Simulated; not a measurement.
Computed with an electronic-structure code, DFT PBE, scalar-relativistic, plane waves, PAW. Several structures of ScW were relaxed, and the powder pattern of one of them was computed from 10° to 70° in 2θ (λ = 1.5406 Å; lines under 1 % are left out).

Cu Kα1 powder pattern (kinematic, no thermal factors).
2θ (°) (relative intensity): 11.66 (100), 23.45 (3), 29.97 (10), 36.46 (69), 39.30 (35), 41.13 (21), 45.49 (31), 46.27 (2), 47.96 (4), 56.18 (4), 56.79 (12), 58.20 (8), 61.07 (4), 63.68 (7), 65.55 (3), 68.24 (1), 69.39 (21)

Question: Which structure gives it?
A. Space group P4/nmm (No. 129), tetragonal, a = 3.239 Å, c = 7.581 Å. Around Sc lie 4 W at 2.90 Å, 1 W at 3.18 Å, 4 Sc at 3.24 Å and 4 Sc at 3.48 Å; W is surrounded by 4 W at 2.69 Å, 4 Sc at 2.90 Å, 1 Sc at 3.18 Å and 4 W at 3.24 Å.
B. Space group Pm-3m (No. 221), cubic, a = 3.322 Å. Sc is surrounded by 8 W at 2.88 Å and 6 Sc at 3.32 Å; around W lie 8 Sc at 2.88 Å and 6 W at 3.32 Å.
C. Space group P4/mmm (No. 123), tetragonal, a = 2.785 Å, c = 4.754 Å. Sc has 4 Sc at 2.78 Å and 8 W at 3.09 Å; W has 4 W at 2.78 Å and 8 Sc at 3.09 Å.

Answer: A. Its strongest line, at 2θ = 11.66°, has d = λ/(2 sin θ) = 7.581 Å and is the (0 0 1) reflection of the conventional P4/nmm cell with a = 3.239 Å, c = 7.581 Å. The others have their strongest lines at 38.3° (B); 37.4° (C).

The cells needn't be stable.
